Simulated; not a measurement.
# CdH2O2 (database structure): how the settings move a single-point run, part 2 of 2

Question: which choices in the input matter for CdH2O2 (database structure)?

Reference level DFT PBE, plane waves, PAW, scalar-relativistic, no spin polarisation. The steps go on from the part before.

## (6) Changing settings: mp_grid.grid [2, 2, 2], chi_scale 0.1

Contents of input.yaml:

```yaml
crystal:
  lattice:
    - [-0.090864, 0.0, 3.424071]
    - [5.699407, 0.0, 0.0]
    - [2.804271, 5.143453, 1.712036]
  atoms:
    - { symbol: Cd, position: [0.84746, 0.84746, 0.30508] }
    - { symbol: Cd, position: [0.15254, 0.15254, 0.69492] }
    - { symbol: H, position: [0.162532, 0.675914, 0.67609] }
    - { symbol: H, position: [0.838622, 0.352004, 0.32391] }
    - { symbol: H, position: [0.832, 0.5, 0.0] }
    - { symbol: O, position: [0.489, 0.115, 0.0] }
    - { symbol: O, position: [0.2154, 0.5994, 0.5592] }
    - { symbol: O, position: [0.7746, 0.1586, 0.4408] }
    - { symbol: H, position: [0.25, 0.666, 0.0] }
    - { symbol: O, position: [0.942, 0.687, 0.0] }
  symmetry: { tolerance: 0.0003 }
kpoints:
  mp_grid: { grid: [2, 2, 2], shift: [0, 0, 0] }
magnetization:
  spin_polarized: false
scf:
  occupations: { method: fermi_dirac }
  initial_density: { chi_scale: 0.1 }
hamiltonian:
  pseudopotentials: { kind: paw }
  xc: pbe
basis:
  ecutwfc: 420
output:
  forces: true
  stress: true
  eigenvalues: true
```

The run is started by

```bash
> dft run input.yaml --threads 1 --pin off --max-ram 2560MiB --backend cpu --events-out ev --progress --plain --runs-dir out
```

What it wrote:

```text
Warning: RAYON_NUM_THREADS=1 ignored (pool sized by the plan → 1); use --threads N
Engine: dft, aarch64-unknown-linux-gnu
Pseudopotentials: kind: paw
Pseudopotential: Cd, paw, valence charge 20, recommended cutoff 420 eV (normal), Cd.paw
Pseudopotential: H, paw, valence charge 1, recommended cutoff 420 eV (normal), H.paw
Pseudopotential: O, paw, valence charge 6, recommended cutoff 420 eV (normal), O.paw
Functional definition: PBE
  parameter kappa = 0.804
  parameter beta = 0.06672455060314922
  exchange = pbe_x(kappa = kappa, mu = beta*pi^2/3)
  correlation = pbe_c(beta = beta)
Crystal: 10 atoms, lattice volume = 100.375 Å³
Basis set: ecut = 420 eV, 1965 PW (Γ), exchange–correlation on 48×80×90 points (8 copies of the dense FFT grid, shifted against one another)
Bands: 44, of which v1, the nominal top of the filled ones, is band 34 counted from 1 (33 counted from 0)
Symmetry: 2 space group operations
Space group: Cm (ITA 8), of the structure as read, at distance tolerance 1.4e-3 Å
k-points: 6 of 8
Non-local potential: Cd, projectors of the file, l = 0: 3, l = 1: 2, l = 2: 2, l = 3: 1
Non-local potential: H, projectors of the file, l = 0: 2, l = 1: 1
Non-local potential: O, projectors of the file, l = 0: 2, l = 1: 2, l = 2: 1
PAW form: soft (Blöchl's): semilocal exchange-correlation on the pseudo side does not see the compensation charge
PAW one-centre angular grid: Cd, 590 points (default); XC on 64 Gauss nodes
PAW one-centre angular grid: H, 110 points (default); XC on 64 Gauss nodes
PAW one-centre angular grid: O, 110 points (default); XC on 64 Gauss nodes
Initial density: superposition of atomic densities (chi_scale 0.1, normalization cell, long waves kept (reshape's long-wave potential 0.18 eV rms))
Initial wavefunctions: pseudopotential atomic-orbital guess
Functional: x = pbe(κ = 0.804, μ = 0.2195149727645171), c = pbe(β = 0.06672455060314922)
SCF iter   1: F=—  HF=-18845.070203 eV  |F-HF|=—  |Δ(HF+E_count)|=         —  Δρ=1.14e-1  dr2=1.45e1  ethr=3.10e-3  ⟨swp⟩=6.7  Hψ=1028  notcnv=0  defer=3
preconditioner: auto → Resta (q_TF=auto, 2.557 Å⁻¹)  ε∞=3.7  [insulator: Δε(μ)=0.847 eV  Ē_g=16.134 eV  σ=0.100 eV  W_gap=0.96  n_scr=34 (ndim 8)  ℏωp=26.7 eV  f_vac=0.025  D(μ)=0.14/eV (n_scr^D=0)  ε∞_Penn≈3.7]
SCF iter   2: F=—  HF=-18840.513689 eV  |F-HF|=—  |Δ(HF+E_count)|=    4.56e0  Δρ=4.17e-2  dr2=2.52e0  ethr=3.10e-3  ⟨swp⟩=3.0  Hψ=595  notcnv=0  defer=19
SCF iter   3: F=—  HF=-18839.781614 eV  |F-HF|=—  |Δ(HF+E_count)|=   7.32e-1  Δρ=1.92e-2  dr2=5.55e-1  ethr=3.10e-3  ⟨swp⟩=2.3  Hψ=439  notcnv=0  defer=12
automatic band count: iteration 3 solves 42 bands in place of 44: the levels show a gap, and the empty bands left out lie too high to hold charge; the band table lists the bands solved (type scf.n_extra_bands for more)
SCF iter   4: F=—  HF=-18839.736324 eV  |F-HF|=—  |Δ(HF+E_count)|=   4.53e-2  Δρ=2.28e-2  dr2=5.32e-1  ethr=8.16e-4  ⟨swp⟩=3.0  Hψ=459  notcnv=0  defer=6
automatic band count: iteration 4 solves 41 bands in place of 42: the levels show a gap, and the empty bands left out lie too high to hold charge; the band table lists the bands solved (type scf.n_extra_bands for more)
SCF iter   5: F=—  HF=-18839.665545 eV  |F-HF|=—  |Δ(HF+E_count)|=   7.08e-2  Δρ=7.81e-3  dr2=7.52e-2  ethr=7.82e-4  ⟨swp⟩=2.0  Hψ=432  notcnv=0  defer=6
SCF iter   6: F=—  HF=-18839.657965 eV  |F-HF|=—  |Δ(HF+E_count)|=   7.58e-3  Δρ=2.10e-3  dr2=4.88e-3  ethr=1.11e-4  ⟨swp⟩=5.3  Hψ=583  notcnv=0  defer=12
automatic band count: iteration 6 solves 44 bands in place of 41: the levels no longer show a gap clear of their residuals, so the SCF keeps every band
SCF iter   7: F=—  HF=-18839.660452 eV  |F-HF|=—  |Δ(HF+E_count)|=   2.49e-3  Δρ=6.77e-4  dr2=4.68e-4  ethr=7.17e-6  ⟨swp⟩=2.0  Hψ=439  notcnv=0  defer=12
SCF iter   8: F=—  HF=-18839.660840 eV  |F-HF|=—  |Δ(HF+E_count)|=   3.88e-4  Δρ=3.30e-4  dr2=9.27e-5  ethr=6.89e-7  ⟨swp⟩=2.0  Hψ=396  notcnv=0  defer=12
SCF iter   9: F=—  HF=-18839.660935 eV  |F-HF|=—  |Δ(HF+E_count)|=   9.48e-5  Δρ=9.11e-5  dr2=8.20e-6  ethr=1.36e-7  ⟨swp⟩=2.0  Hψ=398  notcnv=0  defer=12
SCF iter  10: F=—  HF=-18839.660948 eV  |F-HF|=—  |Δ(HF+E_count)|=   1.28e-5  Δρ=2.20e-5  dr2=4.99e-7  ethr=1.21e-8  ⟨swp⟩=2.2  Hψ=395  notcnv=0  defer=12
SCF iter  11: F=-18839.660949 eV  HF=-18839.660949 eV  |F-HF|=7.00e-9  |Δ(HF+E_count)|=   1.10e-6  Δρ=7.20e-6  dr2=3.84e-8  ethr=1.47e-10  ⟨swp⟩=10.2  Hψ=1248  notcnv=0
SCF 1 converged in 11 iterations: F = -18839.660949 eV  dr2 = 3.84e-8
SCF converged after 11 iterations
Free energy (F): -18839.660949 eV
Harris-Foulkes:  -18839.660949 eV  (|F-HF|=7.00e-9)
Internal energy: -18839.601081 eV  (E = F + TS)
E sigma→0 (E₀):  -18839.631015 eV
Entropy (-TS):   -0.059868 eV (-5.987 meV/atom)
Fermi energy:    7.460922 eV
--- Per-component energies (eV) ---
  E_band       = -1042.547913
  E_kinetic    = 1761.835124
  E_local      = -9180.582905  (includes V_loc(G=0)·N_el)
  E_nonlocal   = 270.249699
  E_hartree    = 4099.958171
  E_xc         = -681.296772
  E_vxc        = -861.963222  (∫ρ·V_xc dr)
  E_paw        = -8804.767247  (= ΣΔE_a)
  E_vpaw       = -1231.994247  (= ΣTr[D̂ρ^β])
  E_aug_tail   = 0.005110  (compensation charges beyond the density's cutoff)
  E_ewald      = -6305.002260
  E_smearing   = -0.059868  (= −TS)
  E_closure    = -0.000000  (closes the sum)
  Σ components = -18839.660949   (vs F -18839.660949, Δ=0.00e0)
--- Forces (eV/Å), atoms counted from 1 ---
  atom   1  Cd     1.16538063    -0.79316359    -0.07198725
  atom   2  Cd     1.16538056     0.79316371    -0.07198717
  atom   3  H     -0.47146315     0.01343591    -0.00141926
  atom   4  H     -0.47146315    -0.01343595    -0.00141926
  atom   5  H      2.33851534     0.00000008     0.73077797
  atom   6  O     -0.39238270    -0.00000002     0.02832729
  atom   7  O      0.34493596    -0.36607776     0.03888971
  atom   8  O      0.34493592     0.36607779     0.03888974
  atom   9  H      0.32225650     0.00000014    -2.53383351
  atom  10  O     -4.34601208    -0.00000030     1.84377917
  max |Σ_I F_I| component: 8.38e-5 eV/Å
--- Stress (GPa, compression-positive) ---
       -0.657474      -0.000000      -3.122389
       -0.000000       9.164780       0.000000
       -3.122390       0.000000      -2.160364
  P = ⅓ Tr σ = 2.1156 GPa (21.156 kbar)
--- Band table (eV; the first three rows and the last of 6) ---
  k-point 0: bands = ["-93.5676", "-93.5671", "-54.7500", "-54.7461", "-54.6492", "-54.6438", "-54.5990", "-54.5985", "-14.5940", "-12.1620", "-11.9981", "-8.2639", "-2.0123", "-1.0540", "-0.4941", "-0.2071", "-0.0938", "-0.0548", "0.0219", "0.1529", "0.2061", "0.5007", "0.5495", "0.7685", "0.8880", "1.7379", "2.5285", "3.9350", "5.0428", "5.0657", "5.3347", "6.5155", "6.5897", "7.1501", "7.4474", "10.7595", "12.0170", "12.1550", "14.3111", "14.7053", "15.8788", "16.0886", "17.3071", "18.0113"]
  k-point 1: bands = ["-93.5676", "-93.5672", "-54.7503", "-54.7457", "-54.6495", "-54.6436", "-54.5993", "-54.5982", "-14.5743", "-12.2311", "-11.9589", "-8.2887", "-2.1196", "-0.8949", "-0.4764", "-0.1290", "-0.0510", "0.0772", "0.1610", "0.2832", "0.3438", "0.3857", "0.4858", "0.7777", "0.9794", "1.8554", "2.2567", "3.0859", "4.7242", "4.9371", "5.5494", "5.8747", "6.5006", "7.3335", "9.2686", "10.2386", "11.5986", "12.5937", "14.7541", "15.2505", "15.8562", "16.2817", "17.1665", "19.0235"]
  k-point 2: bands = ["-93.5676", "-93.5672", "-54.7502", "-54.7459", "-54.6494", "-54.6437", "-54.5991", "-54.5983", "-14.5759", "-12.1145", "-12.0672", "-8.2906", "-1.8884", "-1.0722", "-0.5705", "-0.4027", "-0.2129", "-0.0998", "0.0028", "0.1751", "0.3569", "0.4872", "0.5179", "0.7690", "1.3522", "1.7842", "2.6683", "3.9045", "4.3281", "5.0068", "5.3065", "5.8557", "6.4414", "7.2480", "9.7593", "10.3073", "11.9514", "12.7646", "12.9453", "14.5249", "16.2523", "17.2393", "17.5413", "17.7753"]
  k-point 5: bands = ["-93.5674", "-93.5670", "-54.7498", "-54.7455", "-54.6489", "-54.6434", "-54.6048", "-54.6037", "-14.4177", "-12.0325", "-11.9698", "-8.1545", "-2.5746", "-0.9408", "-0.8934", "-0.4931", "-0.0770", "-0.0326", "0.2252", "0.2373", "0.5055", "0.5847", "0.7441", "0.9466", "1.5303", "1.7354", "2.6343", "3.1460", "3.6183", "4.2754", "4.7976", "5.6205", "6.8904", "6.9492", "11.1392", "12.3285", "12.7677", "12.9503", "13.0521", "14.0751", "15.5140", "15.8091", "17.0915", "17.5768"]
```

Run time: 2.5 s. Hardware: 1 thread of Arm Neoverse V1, shared host; peak memory 0.3 GiB.

Changing the k-point mesh and start moves the energy by +35.8 meV/atom, and the pressure goes from 1.3 to 2.1 GPa, the gap on the mesh goes from 0.05 to 0.11 eV and the largest force goes from 4.84 to 4.72 eV/Å. The energy is not variational in the mesh, so the sign tells nothing. Of the settings changed, the mesh is the one that moves energies this far. A gap read on a mesh depends on which points the mesh holds, and a coarse mesh shifts the density too. Cost: 11 SCF cycles against 8, 2.5 s against 26 s. The variant is not converged in its settings.

## (7) Variant: occupations.width 0.15, scf.algorithm direct_min

Contents of input.yaml:

```yaml
crystal:
  lattice:
    - [-0.090864, 0.0, 3.424071]
    - [5.699407, 0.0, 0.0]
    - [2.804271, 5.143453, 1.712036]
  atoms:
    - { symbol: Cd, position: [0.84746, 0.84746, 0.30508] }
    - { symbol: Cd, position: [0.15254, 0.15254, 0.69492] }
    - { symbol: H, position: [0.162532, 0.675914, 0.67609] }
    - { symbol: H, position: [0.838622, 0.352004, 0.32391] }
    - { symbol: H, position: [0.832, 0.5, 0.0] }
    - { symbol: O, position: [0.489, 0.115, 0.0] }
    - { symbol: O, position: [0.2154, 0.5994, 0.5592] }
    - { symbol: O, position: [0.7746, 0.1586, 0.4408] }
    - { symbol: H, position: [0.25, 0.666, 0.0] }
    - { symbol: O, position: [0.942, 0.687, 0.0] }
  symmetry: { tolerance: 0.0003 }
kpoints:
  mp_grid: { grid: [6, 6, 6], shift: [0, 0, 0] }
magnetization:
  spin_polarized: false
scf:
  occupations: { method: fermi_dirac, width: 0.15 }
  algorithm: direct_min
hamiltonian:
  pseudopotentials: { kind: paw }
  xc: pbe
basis:
  ecutwfc: 420
output:
  forces: true
  stress: true
  eigenvalues: true
```

The run is started by

```bash
> dft run input.yaml --threads 1 --pin off --max-ram 2560MiB --backend cpu --events-out ev --progress --plain --runs-dir out
```

What it wrote (excerpt; [...] marks lines left out):

```text
Warning: RAYON_NUM_THREADS=1 ignored (pool sized by the plan → 1); use --threads N
band count auto-derived: 45 (N_el = 68.0; filled up to band 34; 44 by the electrons, moments and atoms)
[...]
[... 5 set-up lines as earlier in the session ...]
[...]
Crystal: 10 atoms, lattice volume = 100.375 Å³
Basis set: ecut = 420 eV, 1965 PW (Γ), exchange–correlation on 48×80×90 points (8 copies of the dense FFT grid, shifted against one another)
Bands: 45, of which v1, the nominal top of the filled ones, is band 34 counted from 1 (33 counted from 0)
[... 1 set-up line as earlier in the session ...]
[...]
Free energy (F): -18840.023976 eV
[...]
E sigma→0 (E₀):  -18840.012964 eV
Entropy (-TS):   -0.022024 eV (-2.202 meV/atom)
Fermi energy:    7.781951 eV
[...]
--- Forces (eV/Å), atoms counted from 1 ---
  atom   1  Cd     1.22809746    -0.88130146    -0.07096960
  atom   2  Cd     1.22809737     0.88130158    -0.07096951
  atom   3  H     -0.49174906    -0.00875060    -0.00564146
  atom   4  H     -0.49174906     0.00875056    -0.00564146
  atom   5  H      2.27380388     0.00000007     0.78942808
  atom   6  O     -0.49808915    -0.00000003     0.04176493
  atom   7  O      0.45447540    -0.43423512     0.03916244
  atom   8  O      0.45447536     0.43423516     0.03916248
[...]
--- Stress (GPa, compression-positive) ---
       -0.183128      -0.000000      -3.072291
       -0.000000       9.194987       0.000001
       -3.072291       0.000001      -5.009733
  P = ⅓ Tr σ = 1.3340 GPa (13.340 kbar)
--- Band table (eV; the first three rows and the last of 68) ---
[...]
```

It took 86 s on 1 thread of Arm Neoverse V1, shared host; peak memory 0.82 GiB.

Changing the smearing and solver hardly moves the energy: +0.2 meV/atom. Cost: 6 SCF cycles against 8, 86 s against 26 s.

## (8) Side by side

What follows sums up all 2 parts.

```csv
run,ending,energy change,pressure (GPa),gap (eV),force (eV/Å),cycles,time
reference,converged,0,1.3,0.05,4.84,8,26 s
1: occupations.method tetrahedron_uncorrected,converged,0.0 meV/atom (σ→0),1.3,0.03,4.86,8,27 s
2: total_charge 1,converged,not comparable,0.6,0.00,4.69,11,35 s
"3: mp_grid.grid [2, 2, 2], chi_scale 0.1",converged,+35.8 meV/atom,2.1,0.11,4.72,11,2.5 s
"4: occupations.width 0.15, scf.algorithm direct_min",converged,+0.2 meV/atom (σ→0),1.3,0.06,4.83,6,86 s
```

Residual by cycle in the longest SCF loop of each run; runs are numbered as in the table. The quantity is the density residual dr2, in eV.

```csv
cycle,reference,run 1,run 2,run 3,run 4
1,0.00315,0.00527,7.01,14.5,0.00172
2,0.00103,0.00162,3.14,2.52,4.5e-4
3,2.8e-4,4.0e-4,0.683,0.555,1.0e-4
4,8.5e-5,9.7e-5,0.201,0.532,4.6e-6
5,1.2e-5,1.4e-5,0.0281,0.0752,1.2e-7
6,1.6e-6,1.6e-6,0.00405,0.00488,3.3e-9
7,3.3e-7,3.3e-7,2.8e-4,4.7e-4,-
8,3.4e-8,4.8e-8,4.6e-5,9.3e-5,-
9,-,-,2.7e-6,8.2e-6,-
10,-,-,2.2e-7,5.0e-7,-
11,-,-,1.8e-8,3.8e-8,-
```

What this shows: Of the variants the dearest is «occupations.width 0.15, scf.algorithm direct_min» (86 s), the cheapest «mp_grid.grid [2, 2, 2], chi_scale 0.1» (2.5 s), on a shared host.

Caveats on the reference run: its mesh is coarse for a cell with so small a gap or none; the cell is far from equilibrium (forces up to 4.8 eV/Å), so its values aren't those of the relaxed material.
